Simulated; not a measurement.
Level of theory: DFT PBE, scalar-relativistic, plane waves, PAW, and for the lanthanide a 4f-in-core norm-conserving potential. Cutoff 770 eV, Γ-centred meshes of about 0.25 Å⁻¹ or finer for metals and 0.3 Å⁻¹ for insulators (2π included), Gaussian smearing. No spin polarisation.

These are static total energies at zero pressure.

Two forms of ErTl₂Cl₂ were relaxed alike.

A. Space group P4/mmm (No. 123), tetragonal, a = 3.297 Å, c = 15.416 Å. Around Er lie 8 Cl at 2.81 Å and 4 Er at 3.30 Å; Tl is surrounded by 5 Tl at 3.28–3.30 Å; around Cl lie 4 Er at 2.81 Å and 5 Cl at 3.15–3.30 Å.

B. Space group P-3m1 (No. 164), trigonal, a = 3.560 Å, c = 14.116 Å. Around Er lie 6 Cl at 2.68 Å; around Tl lie 9 Tl at 3.56–3.60 Å; Cl is surrounded by 3 Er at 2.68 Å.

Task: Which would you expect to be lower, and how large is the difference?

Result: B is lower, by 53 meV/atom. A has space group P4/mmm (No. 123), 33.5 Å³/atom and no gap on its mesh; B has space group P-3m1 (No. 164), 31.0 Å³/atom and no gap. Counting Cl atoms around Er and Tl (those within 1.25 times the shortest such distance or 1.15 times the sum of covalent radii, 1.27 where that leaves under three; a plus sign parts nearer from farther groups; the shortest distance is added where it exceeds 1.18 times the sum of covalent radii), A has Er 8, Tl 1+4 from 4.5 Å and B has Er 6, Tl 3 from 4.4 Å. Both come from trial cells of a structure search.

No dispersion correction is applied, so the spacing and binding between layers, chains or molecules are poorly described (P4/mmm, P-3m1), and this can change margins and order among such cells. Spin–orbit coupling, which can matter for Tl, is left out. In P4/mmm, P-3m1 an odd number of valence electrons (the lanthanide is held trivalent, its 4f shell in the core) allows no gap without spin; another valence of the lanthanide, a larger cell or a magnetic state could open one. With atoms moved at random, B ended within 5 meV/atom of its own energy, in a cell of lower symmetry. Other cells relaxed within their symmetry can be saddle points.

The lanthanide is trivalent by construction, without f bands, f moments or other valences.

Wall-clock times, where recorded: PBE cell relaxation (2 runs, 5 atoms), 81 s to 5.9 min each on one thread; PBE phonon run, 14 min on 3 threads. They ran on Arm Neoverse V2. Launch command of the longest: `dft run input.yaml --threads 3 --pin off --max-ram 8448MiB --backend cpu --events-out ev --progress --plain --runs-dir out`. Each time covers all that its run computed. The hosts were shared with other jobs. The program was a development build.
